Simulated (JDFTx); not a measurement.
CuO:

```
Cu O
1.0
     2.83633    0.00000    0.00000
    -1.41816    2.45633    0.00000
     0.00000    0.00000    2.76811
Cu O
1 1
Direct
  0.00000 0.00000 0.00000
  0.66667 0.33333 0.50000
```

Measurements of this composition are mostly on another form, of space group No. 15.

- Program: JDFTx 1.7.0 (patched build)
- Task: relaxation of cell and atoms
- Functional: PBE
- Potentials or basis: SPMS-PBE-1.0 with smoothed tails
- Cutoff: 1361 eV
- Density cutoff: 10885 eV
- k mesh: 6 × 6 × 5
- Occupations: fermi-dirac, width 0.05 eV
- Spin: no spin polarisation

At the start: pressure -0.7 GPa; volume 9.64 Å³/atom.

**Question.** How do energy, volume and symmetry change on relaxing?

**Answer.** Over 7 steps the energy falls by 10.3 meV/atom and the volume is 9.68 Å³/atom (+0.4 %); space group P-6m2 (No. 187, to 0.05 Å).

Step by step:
```csv
step,energy change (eV),largest force (eV/Å),pressure (GPa),volume (Å³)
1,0.0000,0.0000,-0.74,19.29
2,-0.0046,0.0000,-0.39,19.26
3,-0.0192,0.0000,1.17,19.20
4,-0.0203,0.0000,-0.87,19.45
5,-0.0207,0.0000,0.24,19.33
6,-0.0207,0.0000,0.03,19.36
7,-0.0207,0.0000,0.00,19.36
```

Final structure:
```
Cu O
1.0
     2.88617    0.00000    0.00000
    -1.44309    2.49950    0.00000
     0.00000    0.00000    2.68403
Cu O
1 1
Cartesian
  0.0000 0.0000 0.0000
  1.4431 0.8332 1.3420
```

Caveat: the k mesh is coarse (spacing up to 0.45 Å⁻¹), so the values aren't converged; an odd number of electrons without spin polarisation forces a metal; a magnetic or distorted state may lie lower; the run has no spin polarisation.

The PBE cell relaxation behind this (2 atoms in its input) took 2 min on one thread of Intel Xeon Platinum 8375C (Ice Lake). Launch command: `jdftx -c 1 -i CuO.in -o CuO.out`. The host was shared with other jobs, which can slow a run.
